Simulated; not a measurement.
Level of theory: DFT PBE, scalar-relativistic, plane waves, PAW. Each cell gets a short relaxation within its symmetry: 420 eV, a coarse mesh through Γ, smearing of 0.2 eV, at most 16 steps to 0.08 eV/Å and 0.8 GPa. No spin polarisation. Energies are free energies per atom, good to about 0.1 eV/atom between metallic cells, end volumes are rough, and groups of ends are read at 0.1 Å.

Two unrelaxed guesses for SiB3:

Cell 1.

```xyz
4
Lattice="2.9500 0.0000 0.0000 0.0000 2.9500 0.0000 0.0000 0.0000 4.1800" Properties=species:S:1:pos:R:3 pbc="T T T"
Si    0.0000    0.0000    0.0000
B     1.4750    1.4750    2.0900
B     1.4750    0.0000    1.1704
B     0.0000    1.4750    3.0096
```

Cell 2.

```xyz
8
Lattice="4.3558 0.0000 0.0000 0.0000 4.3558 0.0000 0.0000 0.0000 4.3558" Properties=species:S:1:pos:R:3 pbc="T T T"
Si    0.0000    0.0000    0.0000
Si    2.1779    2.1779    2.1779
B     1.0890    0.0000    2.1779
B     2.1779    3.2669    0.0000
B     3.2669    0.0000    2.1779
B     2.1779    1.0890    0.0000
B     0.0000    2.1779    3.2669
B     0.0000    2.1779    1.0890
```

Task: Which is lower as given, and which after relaxing?

Result: As given, cell 1 is lower by 0.88 eV/atom. Relaxed, cell 1 is lower by 0.89 eV/atom, so the order holds. Cell 1 goes from P-4m2 at 9.1 Å³/atom to P-4m2 at 10.2 Å³/atom and gains 0.27 eV/atom. Cell 2 goes from Pm-3n at 10.3 Å³/atom to Pm-3n at 7.9 Å³/atom and gains 0.26 eV/atom. The closest pair in cell 1 goes from B–B at 1.74 Å to B–B at 1.70 Å. The closest pair in cell 2 goes from B–B at 2.18 Å to B–B at 1.99 Å. At the end: counting B atoms around Si (those within 1.25 times the shortest such distance or 1.15 times the sum of covalent radii), cell 1 has Si 4 and cell 2 has Si 12. Cell 1 holds B–B nets (shortest 1.70 Å); cell 2 holds B–B chains (shortest 1.99 Å). The lowest end among all the guesses of this search lies 0.25 eV/atom under the better of the two.

Cost: of two of the runs behind this (PBE cell relaxation; inputs of 4 to 8 atoms), the shorter took 2.9 s of wall time and the longer 7.2 s, on one thread of AMD EPYC 9R45 (Zen 5). Launch command: `dft run input.yaml --threads 1 --pin off --max-ram 2560MiB --backend cpu --events-out ev --progress --plain --runs-dir out`. The hosts were shared, and the program was a development build.
